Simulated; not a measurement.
## Relaxation: InSe

input.yaml:

```yaml
crystal:
  lattice:
    - [-0.00673191, 3.0331223, 2.99863977]
    - [3.00889963, 0.000334, 2.99157386]
    - [3.00817664, 3.02533341, 0.00105699]
  atoms:
    - { symbol: In, position: [0.983656, 0.012986, 0.983208] }
    - { symbol: Se, position: [0.495087, 0.523345, 0.485969] }
kpoints:
  mp_grid: { grid: [5, 5, 5], shift: [0.0, 0.0, 0.0] }
magnetization:
  spin_polarized: false
scf:
  occupations: { method: fermi_dirac, width: 0.011 }
  lower_state_search: "off"
hamiltonian:
  pseudopotentials: { kind: paw }
  xc: r2scan
basis:
  ecutwfc: 500
  fft_grid_basis: typed
relax:
  max_steps: 60
  f_tol: 0.03
output:
  forces: true
  stress: true
  eigenvalues: true
  bader: true
  populations: true
  elf: true
  write_potential: true
  volumetric_format: npy
  dos:
    e_range: [-12, 8]
    de: 0.05
    projected: { site_lists: { In: [In], Se: [Se] } }
  write_density: true
checkpoint:
  read: saved_state
```

The command:

```bash
dft run input.yaml --threads 2 --pin off --max-ram 3584MiB --backend cpu --events-out ev --progress --plain --runs-dir out
```

Origin of the cell: a known structure type with other elements, at an estimated volume, so it need not be a known compound.

The saved state is a converged single point of the same cell.

Steps:

```csv
step,ΔF (meV/atom),max force component (eV/Å),SCF iterations,step was
1,0.0,0.061,6,accepted
2,-0.6,0.042,6,accepted
3,-1.3,0.002,7,accepted
```

The starting structure.

Space group P1 (No. 1); the run's cell has a = 4.265 Å, b = 4.243 Å, c = 4.266 Å, α = 59.98°, β = 59.78°, γ = 60.35°. Shortest distances: In–Se 2.93 Å.

After:

Space group Cm (No. 8); the run's cell has a = 4.265 Å, b = 4.243 Å, c = 4.266 Å, α = 59.98°, β = 59.78°, γ = 60.35°. Shortest distances: In–Se 2.99 Å.

```xyz
2
Lattice="-0.0067 3.0331 2.9986 3.0089 0.0003 2.9916 3.0082 3.0253 0.0011" Properties=species:S:1:pos:R:3 pbc="T T T"
In    3.0093    5.9742    3.0211
Se    3.0140    2.9559    3.0191
```

```yaml
Free_energy_lowered_by: 1.3 meV/atom
Final_pressure: -3.41 GPa
Relaxation_steps_listed: 3
```

Caveats: no moments, though an odd count or open d shells may carry them; the SCF threshold is looser than advised for a stress; the k mesh is coarse if the cell is a metal.

Time: 43 s on 2 threads of Arm Neoverse V2 (shared host), peak memory 0.57 GiB, from a saved density.
